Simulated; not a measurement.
Theory: DFT PBE, scalar-relativistic, plane waves, PAW. All cells share a 420 eV cutoff and Γ-centred k meshes spaced at most about 0.3 Å⁻¹ (about 0.25 or finer for metals, 2π included). No spin polarisation in the final relaxations.

All energies are static (0 K, no zero-point motion). All come from trial cells, and lower structures may exist.

Question: These unrelaxed guesses for PC are each relaxed within their symmetry. Order them by the energy at which they end, lowest first.
1.

```
P C
1.0
     0.00000    2.60032    2.60032
     2.60032    0.00000    2.60032
     2.60032    2.60032    0.00000
P C
1 1
Direct
  0.50000 0.50000 0.50000
  0.00000 0.00000 0.00000
```

2.

```
P C
1.0
     3.51928    0.00000    0.00000
     0.00000    3.51928    0.00000
     0.00000    0.00000    5.16101
P C
2 2
Direct
  0.50000 0.50000 0.00000
  0.00000 0.00000 0.00000
  0.50000 0.00000 0.23211
  0.00000 0.50000 0.76789
```

Answer: 1 (ends in Fm-3m, rock salt type, 0 meV/atom), 2 (ends in P4/mmm, 21 meV/atom). Even the lowest end lies +1.22 eV/atom against the elements.

No dispersion correction is applied, so the spacing and binding between layers, chains or molecules are poorly described (P4/mmm), and this can change margins and order among such cells. In Fm-3m, P4/mmm an odd number of electrons in the primitive cell allows no gap without spin; a larger cell or a magnetic state could open one. Cells relaxed within their symmetry can be saddle points. Some types were kept out of the candidates beforehand, so the set may lack a known form.

Of two of the runs behind this (PBE cell relaxation; inputs of 2 atoms), the shorter took 14 s of wall time and the longer 38 s, on one thread of Arm Neoverse V2. Launch command: `dft run input.yaml --threads 1 --pin off --max-ram 2560MiB --backend cpu --events-out ev --progress --plain --runs-dir out`. The hosts were shared, and the program was a development build.
